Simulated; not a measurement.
Input and output for Au (square monolayer): DFT, PBE, all-electron LAPW, scalar-relativistic.

The layer was relaxed from a prototype, whose stability wasn't tested.

Command: `dft run input.yaml --threads 1 --pin off --max-ram 3584MiB --backend cpu --events-out ev --progress --plain --runs-dir out` It took 43 s on 1 thread of Arm Neoverse V1, on a shared host, peak memory 0.45 GiB.

```yaml
crystal:
  lattice:
    - [2.6580181483, 0.0, 0.0]
    - [0.0, 2.6580181483, 0.0]
    - [0.0, 0.0, 16.0]
  atoms:
    - { symbol: Au, position: [0.0, 0.0, 0.5] }
kpoints:
  mp_grid: { grid: [11, 11, 1] }
  band_path:
    path:
      - [0.0, 0.0, 0.0]
      - [0.0, 0.5, 0.0]
      - [0.5, 0.5, 0.0]
      - [0.0, 0.0, 0.0]
      - [0.0, 0.0, 0.5]
      - [0.0, 0.5, 0.5]
      - [0.5, 0.5, 0.5]
      - [0.0, 0.0, 0.5]
      - [0.0, 0.5, 0.0]
    npoints: 14
scf:
  occupations: { method: fermi_dirac, width: 0.05 }
hamiltonian:
  xc: pbe
  pseudopotentials: { kind: all_electron, lapw: { basis_error: 0.001 } }
output:
  forces: true
  stress: true
  eigenvalues: true
  populations: true
  dos: { projected: true, de: 0.2, e_range: [-14, 8] }
efield:
  axis: 3
  amplitude: 0
  dipole_correction: true
```

Output:

```
Au: projections on atomic orbitals take those of the free atom 1s2 2s2 2p6 3s2 3p6 3d10 4s2 4p6 4d10 4f14 5s2 5p6 5d10 6s1, of charge +0.00 (hamiltonian.pseudopotentials.projection_atoms)
LAPW: plane waves up to 8.870 Å⁻¹, error target 1.0e-3 eV per atom; small_component_spin mean_spin; Au in spheres of 1.329 Å, 43 of its electrons in bands, Dirac shells [] (how accurate: hamiltonian.pseudopotentials.lapw.basis_error, Limitations)
Engine: dft
Pseudopotentials: kind: all_electron
Pseudopotential: Au, LAPW, valence charge 43, lapw/all_electron/scalar/gaussian/Au, Koelling and Harmon's equation, gaussian nucleus
Functional definition: PBE
  parameter kappa = 0.804
  parameter beta = 0.06672455060314922
  exchange = pbe_x(kappa = kappa, mu = beta*pi^2/3)
  correlation = pbe_c(beta = beta)
Crystal: 1 atoms, lattice volume = 113.041 Å³
Basis set: ecut = 299.7430508178119 eV, 1361 PW (Γ), exchange–correlation at level 2
Bands: 26, of which v1, the nominal top of the filled ones, is band 22 counted from 1 (21 counted from 0)
Symmetry: 8 space group operations
k-points: 21 of 121
Non-local potential: Au, projectors of the file, none
Initial density: superposition of atomic densities (neutral atoms: chi_scale 0, normalization atom)
Initial wavefunctions: plane waves of lowest kinetic energy (no species holds an atomic orbital)
Functional: x = pbe(κ = 0.804, μ = 0.2195149727645171), c = pbe(β = 0.06672455060314922)
iter 1 solved again at ethr=2.80e-4 eV; its pass at ethr=1.00e-1 eV (dr2=1.20e-1 eV) is discarded
SCF iter   1: F=—  HF=-517224.515806 eV  |F-HF|=—  |Δ(HF+E_count)|=         —  Δρ=9.82e-3  dr2=1.20e-1  ethr=2.80e-4  p=-0.000 e·Å  D=-2.16e-16 V/Å  ΔV_dip=0.00 eV  dr2_dipole=9.47e-29  V_vac-E_F(+/−)=5.14/5.14 eV  ⟨swp⟩=3.0  Hψ=3358  notcnv=0
efield: sawtooth ramp at fractional position 0.9500 (placed from the atoms, in the widest stretch of the axis that holds none; the zero of the levels goes with the place), width 0.1000; the density the first Hamiltonian is built on has a dipole p = 0.000 e·Å; the dipole correction subtracts the counter field D = 3.01e-14 V/Å, which shifts the + side's vacuum level by -0.00 eV against the − side's; the planar-averaged density in the ramp window peaks in size at 2.8e-7 e/Å³
preconditioner: auto → LDOS  [metal: Δε(μ)=0.147 eV  Ē_g=9.328 eV  σ=0.050 eV  W_gap=0.46  n_scr=10 (ndim 8)  ℏωp=11.6 eV  f_vac=0.781  D(μ)=0.80/eV (n_scr^D=4)  β→1.0]
iter 2 solved again at ethr=1.38e-5 eV; its pass at ethr=2.80e-4 eV (dr2=5.93e-3 eV) is discarded
SCF iter   2: F=—  HF=-517224.381833 eV  |F-HF|=—  |Δ(HF+E_count)|=   1.34e-1  Δρ=3.62e-3  dr2=5.93e-3  ethr=1.38e-5  p=-0.000 e·Å  D=-1.81e-14 V/Å  ΔV_dip=0.00 eV  dr2_dipole=2.42e-27  V_vac-E_F(+/−)=6.00/6.00 eV  ⟨swp⟩=2.0  Hψ=2956  notcnv=0
SCF iter   3: F=—  HF=-517224.330710 eV  |F-HF|=—  |Δ(HF+E_count)|=   5.11e-2  Δρ=2.06e-3  dr2=4.37e-3  ethr=1.38e-5  p=0.000 e·Å  D=1.01e-13 V/Å  ΔV_dip=-0.00 eV  dr2_dipole=9.39e-26  V_vac-E_F(+/−)=5.69/5.69 eV  ⟨swp⟩=3.0  Hψ=1785  notcnv=0
SCF iter   4: F=—  HF=-517224.322733 eV  |F-HF|=—  |Δ(HF+E_count)|=         —  Δρ=7.92e-4  dr2=6.35e-4  ethr=1.02e-5  p=0.000 e·Å  D=3.43e-13 V/Å  ΔV_dip=-0.00 eV  dr2_dipole=7.74e-25  V_vac-E_F(+/−)=5.73/5.73 eV  ⟨swp⟩=2.0  Hψ=1573  notcnv=0
the basis was enlarged: its passes take 291.0 KiB over the memory plan, 1 of 1 planned eigensolver slots
SCF iter   5: F=—  HF=-517224.322479 eV  |F-HF|=—  |Δ(HF+E_count)|=   2.55e-4  Δρ=2.04e-4  dr2=4.16e-5  ethr=1.48e-6  p=-0.000 e·Å  D=-2.42e-12 V/Å  ΔV_dip=0.00 eV  dr2_dipole=4.78e-23  V_vac-E_F(+/−)=5.74/5.74 eV  ⟨swp⟩=2.6  Hψ=1605  notcnv=0
SCF iter   6: F=—  HF=-517224.322524 eV  |F-HF|=—  |Δ(HF+E_count)|=   4.55e-5  Δρ=3.44e-5  dr2=9.09e-7  ethr=9.68e-8  p=0.000 e·Å  D=2.90e-11 V/Å  ΔV_dip=-0.00 eV  dr2_dipole=6.83e-21  V_vac-E_F(+/−)=5.74/5.74 eV  ⟨swp⟩=3.0  Hψ=1618  notcnv=0
SCF iter   7: F=-517224.322526 eV  HF=-517224.322526 eV  |F-HF|=4.57e-8  |Δ(HF+E_count)|=   1.79e-6  Δρ=5.78e-6  dr2=1.95e-8  ethr=2.11e-9  p=-0.000 e·Å  D=-4.07e-10 V/Å  ΔV_dip=0.00 eV  dr2_dipole=1.36e-18  V_vac-E_F(+/−)=5.74/5.74 eV  ⟨swp⟩=3.0  Hψ=1645  notcnv=0
SCF 1 converged in 7 iterations: F = -517224.322526 eV  dr2 = 1.95e-8
NSCF: frozen V_eff on 113 k-points
efield: sawtooth ramp at fractional position 0.9500 (kept from the solve that this one continues, or follows in the run), width 0.1000; the density the first Hamiltonian is built on has a dipole p = -0.000 e·Å; the dipole correction subtracts the counter field D = -4.07e-10 V/Å, which shifts the + side's vacuum level by +0.00 eV against the − side's; the planar-averaged density in the ramp window peaks in size at 1.8e-8 e/Å³
SCF converged after 7 iterations
Free energy (F): -517224.322526 eV
Harris-Foulkes:  -517224.322526 eV  (|F-HF|=4.57e-8)
Internal energy: -517224.317981 eV  (E = F + TS)
E sigma→0 (E₀):  -517224.320253 eV
Entropy (-TS):   -0.004545 eV (-4.545 meV/atom)
Fermi energy:    -1.230648 eV
Dipole field:    D = -0.000000 V/Å  (p = -0.000000 e·Å, saw-weighted, corrected)
Work function:   Φ+ = 5.7427 eV   Φ− = 5.7427 eV
Levels:          The Fermi level and band energies are counted from a zero that moves with the ramp; work functions are not
--- Per-component energies (eV) ---
  E_band       = -4920.386253
  E_kinetic    = 589519.468071
  E_xc         = -9913.839480
  E_efield     = 0.000000  (sawtooth field / dipole correction)
  E_electrostatic = -1096829.946572  (all electrons and nuclei)
  E_smearing   = -0.004545  (= −TS)
  E_closure    = -0.000000  (closes the sum)
  E_atoms      = -517221.663280  (free atoms, spherical and without spin; not in F)
  Σ components = -517224.322526   (vs F -517224.322526, Δ=0.00e0)
  Basis errors (estimates in eV, not in F): energy 4.9e-4 per atom: plane waves 4.6e-4 (2.8e-4 summed), levels above the bands 3.3e-77, relativity 8.3e-8, radial functions 3.1e-5, core shells 1.9e-7; eigenvalues (radial functions only) 1.1e-6; not estimated: angular momenta, meshes, grids; target (lapw.basis_error) 1.0e-3; muffin-tin radii Au 1.329 Å
--- Forces (eV/Å), atoms counted from 1 ---
  atom   1  Au    -0.00000000     0.00000000    -0.00000000
  max |Σ_I F_I| component: 2.40e-9 eV/Å
--- Stress (GPa, compression-positive) ---
        0.011920      -0.000000      -0.000000
       -0.000000       0.011920      -0.000000
       -0.000000      -0.000000       0.000122
  P = ⅓ Tr σ = 0.0080 GPa (0.080 kbar)
--- Band table (eV; the first three rows and the last of 21) ---
  k-point 0: bands = ["-322.7404", "-322.6836", "-322.6534", "-322.6534", "-322.6488", "-105.3893", "-78.4760", "-78.4760", "-78.4337", "-78.3933", "-78.3869", "-78.3869", "-78.3845", "-56.8035", "-56.8035", "-56.6258", "-7.6651", "-6.6726", "-3.8801", "-2.5396", "-2.5396", "-1.8749", "0.6320", "4.2008", "4.9872", "5.3360"]
  k-point 1: bands = ["-322.7404", "-322.6836", "-322.6534", "-322.6534", "-322.6488", "-105.3882", "-78.4762", "-78.4760", "-78.4337", "-78.3933", "-78.3870", "-78.3869", "-78.3845", "-56.8274", "-56.8016", "-56.6236", "-7.4364", "-6.5069", "-3.8171", "-2.8681", "-2.5212", "-2.0260", "1.0007", "4.3705", "5.1798", "5.5043"]
  k-point 2: bands = ["-322.7404", "-322.6836", "-322.6534", "-322.6534", "-322.6488", "-105.3851", "-78.4766", "-78.4758", "-78.4336", "-78.3934", "-78.3871", "-78.3869", "-78.3844", "-56.8912", "-56.7965", "-56.6178", "-7.0029", "-5.7989", "-3.6374", "-3.5542", "-2.4713", "-2.4107", "1.8558", "4.8795", "5.7453", "6.0095"]
  k-point 20: bands = ["-322.7404", "-322.6836", "-322.6534", "-322.6534", "-322.6488", "-105.3616", "-78.4771", "-78.4771", "-78.4326", "-78.3936", "-78.3874", "-78.3874", "-78.3838", "-57.0654", "-57.0651", "-56.5732", "-6.4087", "-4.4812", "-4.4549", "-2.7052", "-0.8472", "4.4032", "5.8399", "9.1065", "10.2005", "11.4039"]
--- Löwdin populations: 1 site ---
  site symbol       q [e]
     0     Au     78.9344
  spilling = 0.000830 (of n_electrons = 79.000000)
```

populations.tsv:

```
# site	symbol	l	j	q
# orbitals = lowdin
# n_electrons = 79.000000
# spilling = 0.000830
# projection_atom_Au: 1s2 2s2 2p6 3s2 3p6 3d10 4s2 4p6 4d10 4f14 5s2 5p6 5d10 6s1
0	Au	0_1S	-	2.000000
0	Au	0_2S	-	1.999996
0	Au	0_3S	-	1.999954
0	Au	0_4S	-	1.999552
0	Au	0_5S	-	1.993633
0	Au	0_6S	-	1.187693
0	Au	1_2P	-	6.000000
0	Au	1_3P	-	6.000000
0	Au	1_4P	-	5.999985
0	Au	1_5P	-	5.998252
0	Au	2_3D	-	10.000000
0	Au	2_4D	-	9.999997
0	Au	2_5D	-	9.755390
0	Au	3_4F	-	13.999997
```

Next run (cell and atoms relaxed in the plane), as changes to the input before:

```diff
-    - [0.0, 0.0, 16.0]
+    - [0.0, 0.0, 23.8]
   atoms:
-    - { symbol: Au, position: [0.0, 0.0, 0.5] }
+    - { symbol: Au, position: [0.0, 0.0, 0.462184874] }
+  periodic: [true, true, false]
 kpoints:
   mp_grid: { grid: [11, 11, 1] }
-  band_path:
-    path:
-      - [0.0, 0.0, 0.0]
-      - [0.0, 0.5, 0.0]
-      - [0.5, 0.5, 0.0]
-      - [0.0, 0.0, 0.0]
-      - [0.0, 0.0, 0.5]
-      - [0.0, 0.5, 0.5]
-      - [0.5, 0.5, 0.5]
-      - [0.0, 0.0, 0.5]
-      - [0.0, 0.5, 0.0]
-    npoints: 14
 scf:
   stress: true
-  eigenvalues: true
-  populations: true
-  dos: { projected: true, de: 0.2, e_range: [-14, 8] }
-efield:
-  axis: 3
-  amplitude: 0
-  dipole_correction: true
+relax:
+  f_tol: 0.01
+  max_steps: 12
+  cell: {}
```

Results part of the output:

```
basis re-selected at this cell: Δ(F+E_penalty+E_count) = -1.572e-9 eV, ΔP = -0.000 N/m vs the last step (what re-selecting the basis moved, after the strain that the cell walked since its last selection, with what the two solves' SCF thresholds leave and, on support functions, any second-order correction that the steps lacked; it is no measure of the basis error at this ecutwfc). This SCF's stress stands 1.93e-2 N/m from its target on what of the cell is left free (relax.cell.stress_2d_tol is 5.00e-2 N/m) and its largest allowed force component is 0.00e0 eV/Å (relax.f_tol is 1.00e-2 eV/Å): within both
SCF converged after 2 iterations
Free energy (F): -517224.322501 eV
Harris-Foulkes:  -517224.322501 eV  (|F-HF|=1.22e-9)
Internal energy: -517224.317955 eV  (E = F + TS)
E sigma→0 (E₀):  -517224.320228 eV
Entropy (-TS):   -0.004545 eV (-4.545 meV/atom)
Fermi energy:    -5.742712 eV
--- Per-component energies (eV) ---
  E_band       = -5114.408717
  E_kinetic    = 589519.479839
  E_xc         = -9913.839957
  E_electrostatic = -1096829.957837  (all electrons and nuclei)
  E_smearing   = -0.004545  (= −TS)
  E_closure    = 0.000000  (closes the sum)
  E_atoms      = -517221.663280  (free atoms, spherical and without spin; not in F)
  Σ components = -517224.322501   (vs F -517224.322501, Δ=0.00e0)
  Basis errors (estimates in eV, not in F): energy 4.8e-4 per atom: plane waves 4.5e-4 (2.8e-4 summed), levels above the bands 8.9e-59, relativity 1.5e-7, radial functions 2.6e-5, core shells 4.9e-7; eigenvalues (radial functions only) 5.4e-7; not estimated: angular momenta, meshes, grids; target (lapw.basis_error) 1.0e-3; muffin-tin radii Au 1.289 Å
--- Forces (eV/Å), atoms counted from 1 ---
  atom   1  Au    -0.00000000     0.00000000     0.00000000
  max |Σ_I F_I| component: 2.31e-33 eV/Å
--- 2D stress c σ (N/m, compression-positive) ---
        0.019269       0.000000       0.000000
        0.000000       0.019269       0.000000
        0.000000       0.000000       0.000000
  P = ½ c Tr σ = 0.0193 N/m
--- Relaxed structure (1 steps of the walk, 1 accepted, 1 SCFs on fresh bases) ---
  F+E_penalty+E_count = -517224.32250053 eV   max|allowed force component| = 0.000e0 eV/Å   (the final SCF, on the basis selected at the relaxed cell)
  cell:  # Å, volume = 168.1484 Å³
    - [2.6580181483, 0.0, 0.0]
    - [0.0, 2.6580181483, 0.0]
    - [0.0, 0.0, 23.8]
  atoms:
    - { symbol: Au, position: [0.0, 0.0, 0.462184874] }
```

Next run (spin-orbit coupling on), as changes to the input before:

```diff
-    - [0.0, 0.0, 23.8]
+    - [0.0, 0.0, 16.0]
   atoms:
-    - { symbol: Au, position: [0.0, 0.0, 0.462184874] }
-  periodic: [true, true, false]
+    - { symbol: Au, position: [0.0, 0.0, 0.5] }
 kpoints:
   mp_grid: { grid: [11, 11, 1] }
+  band_path:
+    path:
+      - [0.0, 0.0, 0.0]
+      - [0.0, 0.5, 0.0]
+      - [0.5, 0.5, 0.0]
+      - [0.0, 0.0, 0.0]
+      - [0.0, 0.0, 0.5]
+      - [0.0, 0.5, 0.5]
+      - [0.5, 0.5, 0.5]
+      - [0.0, 0.0, 0.5]
+      - [0.0, 0.5, 0.0]
+    npoints: 8
 scf:
   stress: true
-relax:
-  f_tol: 0.01
-  max_steps: 12
-  cell: {}
+  eigenvalues: true
+efield:
+  axis: 3
+  amplitude: 0
+  dipole_correction: true
+magnetization:
+  noncollinear: true
+  spin_orbit: true
```

Command: `dft run input.yaml --threads 1 --pin off --max-ram 3584MiB --backend cpu --events-out ev --progress --plain --runs-dir out` It took 2.8 min on 1 thread of Arm Neoverse V1, with other jobs on the host, peak memory 0.62 GiB.

Results part of the output:

```
SCF 1 converged in 7 iterations: F = -518211.872241 eV  dr2 = 1.96e-8
NSCF: frozen V_eff on 65 k-points
efield: sawtooth ramp at fractional position 0.9500 (kept from the solve that this one continues, or follows in the run), width 0.1000; the density the first Hamiltonian is built on has a dipole p = -0.000 e·Å; the dipole correction subtracts the counter field D = -2.02e-6 V/Å, which shifts the + side's vacuum level by +0.00 eV against the − side's; the planar-averaged density in the ramp window peaks in size at 2.1e-8 e/Å³
SCF converged after 7 iterations
Magnetization: |M| = 0.0000 μB,  M = (+0.0000, +0.0000, +0.0000) μB
Absolute magnetization: 0.0000 μB (∫|m|)
  site 0: m = (+0.0000, +0.0000, +0.0000) μB, |m| = 0.0000 μB  (R = 1.33 Å)
Free energy (F): -518211.872241 eV
Harris-Foulkes:  -518211.872241 eV  (|F-HF|=4.93e-8)
Internal energy: -518211.867676 eV  (E = F + TS)
E sigma→0 (E₀):  -518211.869958 eV
Entropy (-TS):   -0.004565 eV (-4.565 meV/atom)
Fermi energy:    -1.271194 eV
[... lines left out ...]
--- Forces (eV/Å), atoms counted from 1 ---
  atom   1  Au    -0.00000000    -0.00000000    -0.00002498
  max |Σ_I F_I| component: 2.50e-5 eV/Å
--- Stress (GPa, compression-positive) ---
       -0.246957      -0.000000      -0.000000
       -0.000000      -0.246957      -0.000000
       -0.000000      -0.000000       0.000137
  P = ⅓ Tr σ = -0.1646 GPa (-1.646 kbar)
--- Band table (eV; the first three rows and the last of 21) ---
  k-point 0: bands = ["-333.2440", "-333.2440", "-333.1934", "-333.1934", "-315.1720", "-315.1720", "-315.1149", "-315.1149", "-315.1018", "-315.1018", "-105.2859", "-105.2859", "-80.3605", "-80.3605", "-80.2938", "-80.2938", "-80.2765", "-80.2765", "-76.5573", "-76.5573", "-76.5080", "-76.5080", "-76.4671", "-76.4671", "-76.4620", "-76.4620", "-68.9810", "-68.9810", "-52.4482", "-52.4482", "-52.3499", "-52.3499", "-7.7537", "-7.7537", "-6.8913", "-6.8913", "-4.2719", "-4.2719", "-2.6165", "-2.6165", "-2.5336", "-2.5336", "-1.5520", "-1.5520", "0.5493", "0.5493", "4.2056", "4.2056", "4.9758", "4.9758", "5.3425", "5.3425"]
  k-point 1: bands = ["-333.2440", "-333.2440", "-333.1934", "-333.1934", "-315.1720", "-315.1720", "-315.1149", "-315.1149", "-315.1018", "-315.1018", "-105.2847", "-105.2847", "-80.3605", "-80.3605", "-80.2938", "-80.2938", "-80.2765", "-80.2765", "-76.5573", "-76.5573", "-76.5080", "-76.5080", "-76.4672", "-76.4672", "-76.4619", "-76.4619", "-68.9843", "-68.9843", "-52.4635", "-52.4635", "-52.3518", "-52.3518", "-7.5320", "-7.5320", "-6.7318", "-6.7318", "-4.2518", "-4.2517", "-2.8311", "-2.8311", "-2.5784", "-2.5784", "-1.7103", "-1.7103", "0.9281", "0.9281", "4.3751", "4.3751", "5.1681", "5.1681", "5.5106", "5.5106"]
  k-point 2: bands = ["-333.2440", "-333.2440", "-333.1934", "-333.1934", "-315.1720", "-315.1720", "-315.1149", "-315.1149", "-315.1018", "-315.1018", "-105.2817", "-105.2817", "-80.3605", "-80.3605", "-80.2938", "-80.2938", "-80.2765", "-80.2765", "-76.5574", "-76.5574", "-76.5080", "-76.5080", "-76.4672", "-76.4672", "-76.4619", "-76.4619", "-68.9933", "-68.9933", "-52.5096", "-52.5096", "-52.3516", "-52.3516", "-7.1385", "-7.1385", "-6.0398", "-6.0398", "-4.2672", "-4.2672", "-3.2692", "-3.2692", "-2.6475", "-2.6475", "-1.9906", "-1.9906", "1.7927", "1.7927", "4.8834", "4.8834", "5.7323", "5.7323", "6.0153", "6.0153"]
  k-point 20: bands = ["-333.2440", "-333.2440", "-333.1934", "-333.1934", "-315.1720", "-315.1720", "-315.1149", "-315.1149", "-315.1018", "-315.1018", "-105.2579", "-105.2579", "-80.3610", "-80.3610", "-80.2937", "-80.2937", "-80.2767", "-80.2767", "-76.5582", "-76.5582", "-76.5079", "-76.5079", "-76.4676", "-76.4676", "-76.4617", "-76.4617", "-69.0624", "-69.0624", "-52.7881", "-52.7881", "-52.4141", "-52.4141", "-6.6266", "-6.6266", "-5.0823", "-5.0823", "-4.2384", "-4.2384", "-2.5376", "-2.5376", "-0.8387", "-0.8387", "3.8843", "3.8843", "5.8724", "5.8724", "9.0446", "9.0446", "10.2259", "10.2259", "11.3810", "11.3810"]
```

Next run (both vectors of the relaxed plane scaled by 0.95), as changes to the input before:

```diff
   lattice:
-    - [2.6580181483, 0.0, 0.0]
-    - [0.0, 2.6580181483, 0.0]
+    - [2.5251172409, 0.0, 0.0]
+    - [0.0, 2.5251172409, 0.0]
 kpoints:
-  mp_grid: { grid: [11, 11, 1] }
+  mp_grid: { grid: [12, 12, 1] }
   band_path:
   dipole_correction: true
-magnetization:
-  noncollinear: true
-  spin_orbit: true
```

Results part of the output:

```
SCF 1 converged in 7 iterations: F = -517224.155082 eV  dr2 = 1.82e-8
NSCF: frozen V_eff on 65 k-points
efield: sawtooth ramp at fractional position 0.9500 (kept from the solve that this one continues, or follows in the run), width 0.1000; the density the first Hamiltonian is built on has a dipole p = -0.000 e·Å; the dipole correction subtracts the counter field D = -3.01e-14 V/Å, which shifts the + side's vacuum level by +0.00 eV against the − side's; the planar-averaged density in the ramp window peaks in size at 1.8e-8 e/Å³
SCF converged after 7 iterations
Free energy (F): -517224.155082 eV
Harris-Foulkes:  -517224.155082 eV  (|F-HF|=3.77e-8)
Internal energy: -517224.151006 eV  (E = F + TS)
E sigma→0 (E₀):  -517224.153044 eV
Entropy (-TS):   -0.004076 eV (-4.076 meV/atom)
Fermi energy:    -0.462748 eV
Dipole field:    D = -0.000000 V/Å  (p = -0.000000 e·Å, saw-weighted, corrected)
Work function:   Φ+ = 5.4607 eV   Φ− = 5.4607 eV
Levels:          The Fermi level and band energies are counted from a zero that moves with the ramp; work functions are not
--- Per-component energies (eV) ---
  E_band       = -4909.363786
  E_kinetic    = 589526.878593
  E_xc         = -9914.903112
  E_efield     = 0.000000  (sawtooth field / dipole correction)
  E_electrostatic = -1096836.126488  (all electrons and nuclei)
  E_smearing   = -0.004076  (= −TS)
  E_closure    = 0.000000  (closes the sum)
  E_atoms      = -517221.663280  (free atoms, spherical and without spin; not in F)
  Σ components = -517224.155082   (vs F -517224.155082, Δ=0.00e0)
  Basis errors (estimates in eV, not in F): energy 4.9e-4 per atom: plane waves 4.6e-4 (2.8e-4 summed), levels above the bands 3.0e-74, relativity 7.0e-8, radial functions 3.3e-5, core shells 9.3e-7; eigenvalues (radial functions only) 1.0e-6; not estimated: angular momenta, meshes, grids; target (lapw.basis_error) 1.0e-3; muffin-tin radii Au 1.263 Å
--- Forces (eV/Å), atoms counted from 1 ---
  atom   1  Au    -0.00000000     0.00000000    -0.00000000
  max |Σ_I F_I| component: 1.52e-12 eV/Å
--- Stress (GPa, compression-positive) ---
        5.235428       0.000000       0.000000
        0.000000       5.235428       0.000000
        0.000000       0.000000       0.000228
  P = ⅓ Tr σ = 3.4904 GPa (34.904 kbar)
--- Band table (eV; the first three rows and the last of 28) ---
  k-point 0: bands = ["-322.4553", "-322.3884", "-322.3568", "-322.3568", "-322.3513", "-105.1398", "-78.1916", "-78.1916", "-78.1464", "-78.0979", "-78.0915", "-78.0915", "-78.0896", "-56.4732", "-56.4732", "-56.3526", "-8.1280", "-7.1467", "-3.7791", "-1.9220", "-1.9220", "-1.0222", "0.7849", "4.6743", "5.4300", "5.8091"]
  k-point 1: bands = ["-322.4553", "-322.3884", "-322.3568", "-322.3568", "-322.3513", "-105.1378", "-78.1918", "-78.1915", "-78.1463", "-78.0979", "-78.0916", "-78.0915", "-78.0895", "-56.5086", "-56.4704", "-56.3492", "-7.9038", "-6.9707", "-3.7109", "-2.3323", "-1.9012", "-1.1947", "1.1957", "4.8323", "5.6125", "5.9660"]
  k-point 2: bands = ["-322.4553", "-322.3884", "-322.3568", "-322.3568", "-322.3513", "-105.1324", "-78.1925", "-78.1912", "-78.1461", "-78.0980", "-78.0918", "-78.0914", "-78.0894", "-56.6045", "-56.4626", "-56.3401", "-7.4783", "-6.2348", "-3.5151", "-3.1568", "-1.8439", "-1.6411", "2.0777", "5.3058", "6.1468", "6.4367"]
  k-point 27: bands = ["-322.4552", "-322.3884", "-322.3568", "-322.3568", "-322.3513", "-105.0811", "-78.1938", "-78.1938", "-78.1439", "-78.0986", "-78.0924", "-78.0924", "-78.0880", "-56.9329", "-56.9329", "-56.2548", "-7.0232", "-4.4662", "-4.4662", "-2.1144", "0.6672", "6.7180", "6.7180", "10.7342", "12.2499", "12.3204"]
```
